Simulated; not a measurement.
# Relaxing TlSbSe2

Theory: DFT PBE, scalar-relativistic, plane waves, PAW. Cutoff 420 eV, Γ-centred k mesh, Gaussian smearing, no spin polarisation in the final step.

TlSbSe2 was placed on the layered alpha-NaFeO2 structure type (R-3m, No. 166), with Tl in place of Na, Sb in place of Fe, Se in place of O, at a guessed volume.

```yaml
crystal:
  lattice:
    - [2.16926, 1.25242, 7.63347]
    - [-2.16926, 1.25242, 7.63347]
    - [0.00000, -2.50485, 7.63347]
  atoms:
    - { symbol: Tl, position: [0.00000, 0.00000, 0.00000] }
    - { symbol: Sb, position: [0.50000, 0.50000, 0.50000] }
    - { symbol: Se, position: [0.22200, 0.22200, 0.22200] }
    - { symbol: Se, position: [0.77800, 0.77800, 0.77800] }
```

Cell and atoms relax at zero pressure; the relaxation can't lower the symmetry of the start. After a coarse first stage the cell is made exact in the group found at 0.06 Å.

Energies over the elements count from the elements' standard structures at the same level, with no empirical corrections.

Which crystal results?

It keeps R-3m (No. 166). The result still has the layered alpha-NaFeO2 structure. Conventional cell: a = 4.226 Å, c = 22.845 Å. Around Tl lie 6 Se at 3.29 Å; Sb is coordinated by 6 Se at 2.92 Å; Se is coordinated by 3 Sb at 2.92 Å and 3 Tl at 3.29 Å.

```xyz
4
Lattice="2.1131 1.2200 7.6151 -2.1131 1.2200 7.6151 0.0000 -2.4400 7.6151" Properties=species:S:1:pos:R:3 pbc="T T T"
Tl    0.0000    0.0000    0.0000
Sb    0.0000    0.0000   11.4227
Se    0.0000    0.0000    5.4157
Se    0.0000    0.0000   17.4297
```

What are its volume, energy, density and gap?

The volume per atom is 29.45 Å³, the density is 6.82 g/cm³ and the energy over the elements is -0.355 eV/atom. The gap on the 12×12×12 mesh is 0.08 eV.

The final run used a 12×12×12 mesh on its 4-atom cell and 0.01 eV smearing. Spin–orbit coupling is left out. Symmetry constrained the relaxation, so the result can be a saddle point. The steps took roughly 3 core-minutes in all.

Hardware used for the timed run behind this: one thread of Arm Neoverse V2. The host was shared with other jobs. The program was a development build.
